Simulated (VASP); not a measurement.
## Sn5S8: single point with PBE

The system is Sn5S8, a slab with vacuum.

```
Sn S
1.0
     7.40000    0.00000    0.00000
    -3.70000    6.40859    0.00000
     0.00000    0.00000   14.90000
Sn S
5 8
Cartesian
  0.0278 -0.0235 2.4758
  -1.8723 3.1938 2.1756
  3.5853 0.0577 2.3381
  1.8508 3.1546 2.4813
  -1.4323 2.9343 5.6612
  1.8605 1.0143 4.0097
  0.0505 2.0758 0.9169
  -0.0400 4.2438 3.9568
  -1.8953 5.3875 0.8419
  5.5406 1.0573 3.9581
  3.6119 2.1317 0.8346
  3.8566 4.1398 4.0106
  1.7952 5.3575 1.0393
```

The cell was built by a generator and needn't be a form met in nature.

```yaml
Program: VASP 6.6.1
Task: single point
Functional: PBE
Potentials_or_basis: VASP PAW PBE potentials, release 64 (Sn_d, S)
Cutoff: 520 eV
k_mesh: 2 × 2 × 1
Occupations: gaussian, width 0.02 eV
Spin: no spin polarisation
Dipole_correction: no
Further_INCAR_settings: ALGO = Fast; EDIFF = 1e-07; NBANDS = 71
```

The largest force is 0.349 eV/Å and the band gap on the k mesh is none (metal or under the smearing width).

Forces on the atoms (eV/Å):
```
Sn   0.031  0.009  0.003
Sn   0.018 -0.013 -0.030
Sn   0.014 -0.026  0.009
Sn   0.022 -0.031  0.002
Sn  -0.298  0.178 -0.034
S    0.048 -0.019 -0.015
S    0.032 -0.013 -0.004
S    0.023 -0.014  0.011
S    0.015 -0.004 -0.001
S    0.012 -0.004  0.009
S    0.014 -0.031  0.012
S    0.047 -0.019  0.031
S    0.022 -0.013  0.006
```

Levels at points of the mesh, in eV from the Fermi level:
```csv
k point,band 56,band 57,band 58,band 59,band 60,band 61
"(0.00, 0.00, 0.00)",-2.18,-1.95,-1.90,-0.90,-0.67,-0.66
"(0.50, 0.00, 0.00)",-2.32,-2.06,-1.96,0.01,0.25,0.38
"(0.00, 0.50, 0.00)",-2.31,-2.05,-1.98,-0.01,0.22,0.37
"(0.50, 0.50, 0.00)",-2.28,-2.15,-1.85,0.14,0.25,0.43
```

Wall time 13 min on 1 thread of Intel(R) Xeon(R) Platinum 8488C (Sapphire Rapids), with other jobs on the host, peak memory 0.72 GiB.

Caveat: the k mesh is coarse (spacing up to 0.49 Å⁻¹), so the values aren't converged.
